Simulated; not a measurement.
## Cs₂SnBr₆, a known structure type with other elements, at an estimated volume

```
CELL_PARAMETERS angstrom
0.00000 5.39670 5.39670
5.39670 0.00000 5.39670
5.39670 5.39670 0.00000
ATOMIC_POSITIONS crystal
Cs 0.25000 0.25000 0.25000
Cs 0.75000 0.75000 0.75000
Br 0.76000 0.24000 0.24000
Br 0.24000 0.76000 0.24000
Br 0.24000 0.76000 0.76000
Br 0.76000 0.24000 0.76000
Br 0.24000 0.24000 0.76000
Br 0.76000 0.76000 0.24000
Sn 0.00000 0.00000 0.00000
```

The numbers come from plane-wave PAW DFT: PBEsol, no spin polarisation, 420 eV, 4×4×4 Γ-centred k points, fermi-dirac occupations (width 0.1 eV). Nothing was relaxed.

- Band edges: Within 0.7 eV of the edges, the states project mainly on Br p (99 %) below the gap and on Br p (56 %) and Sn s (35 %) above it.
- Stress: The pressure is 0.8 GPa (compression positive), so with the atoms held at these fractions the cell would first expand.
- Electronic structure: The gap is 1.50 eV, direct at the points sampled. A semilocal functional usually gives too small a gap.
- Forces: The largest is on Br7 (and as large on other atoms): 0.31 eV/Å, components (0.00, 0.00, 0.31). It makes 180° with the line to a nearest neighbour, Sn9 at 2.59 Å, pointing away from it.
- Charges: Bader charges in e: Cs +0.84, Sn +1.64, Br -0.55. In the mean Sn gives up most and Br takes most.
- Contacts: Br–Sn at 2.59 Å: least valence density 0.44 e/Å³ and ELF 0.44 there. Cs–Br at 3.82 Å: least valence density 0.05 e/Å³ and ELF 0.04 there, a closed-shell (ionic or weak) contact. Both are smooth PAW fields, read partly inside the augmentation spheres.
- Formation energy: -1.26 eV an atom against the elements' usual phases (free molecules for gases, crystals otherwise, with no correction for O₂ or N₂), so it is bound against them; other compounds may still compete. Relaxing would lower it.

Origin: a known structure type with other elements, at an estimated volume, so it need not be a known compound. Caveats: no spin-orbit coupling, which can shift this gap by tenths of an eV.

Time and hardware: the run behind this (9 atoms in its input) took 82 s (wall time) on one thread (processor not recorded). The program was a development build.
